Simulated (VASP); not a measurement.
A run of VASP 6.6.1 is set up as follows.

File POSCAR:

```
TlBr
1.0
    0.0000000000      3.3681146679      3.3339189912
    3.3681146679      0.0000000000      3.3339189912
    3.3681146679      3.3681146679      0.0000000000
Tl Br
1 1
Direct
    0.0000000000      0.0000000000      0.0000000000
    0.5000000000      0.5000000000      0.5000000000
```

The input INCAR.step1:

```
SYSTEM = TlBr
  PREC = Accurate
  ENCUT = 520
  EDIFF = 1E-5
  ISMEAR = 0
  SIGMA = 0.01
  LREAL = .FALSE.
  LASPH = .TRUE.
  NELM = 100
  ALGO = Normal
  ISIF = 2
  LWAVE = .TRUE.
  LCHARG = .FALSE.
  NBANDS = 17
  GGA = PE
```

File INCAR.step2:

```
SYSTEM = TlBr
  PREC = Accurate
  ENCUT = 520
  EDIFF = 1E-6
  ISMEAR = 0
  SIGMA = 0.01
  LREAL = .FALSE.
  LASPH = .TRUE.
  NELM = 100
  ALGO = Normal
  ISIF = 2
  LWAVE = .FALSE.
  LCHARG = .FALSE.
  GGA = PE
  LHFCALC = .TRUE.
  HFSCREEN = 0.2079
  PRECFOCK = Normal
  NBANDS = 17
  ISTART = 1
```

The input KPOINTS:

```
Automatic mesh
0
G
  4 4 4
  0 0 0
```

Potentials or basis: VASP PAW PBE potentials, release 64 (Tl_d, Br).

Command:

```sh
$ cat potpaw_PBE.64/Tl_d/POTCAR potpaw_PBE.64/Br/POTCAR > POTCAR
$ cp INCAR.step1 INCAR
$ mpirun -np 1 vasp_std > vasp.out
$ cp INCAR.step2 INCAR
$ mpirun -np 1 vasp_std > vasp.out
```

Estimate the pressure.

0.3 GPa.

Predict the band gap on the k mesh.

2.93 eV, direct.

Stress tensor (GPa, compression positive):
```
0.22 0.00 0.00
0.00 0.22 0.00
0.00 0.00 0.56
```

Caveat: the PAW data sets were made with another functional, which shifts forces and pressure a little; spin-orbit coupling is left out, which as a rule narrows the gap of such compounds by several tenths of an eV. A k mesh can miss the band edges.

Timing: the HSE06 single point behind this (2 atoms in its input) took 12 min (wall time) on one MPI rank of AMD EPYC 9R45 (Zen 5). The host was shared with other jobs, which can slow a run.
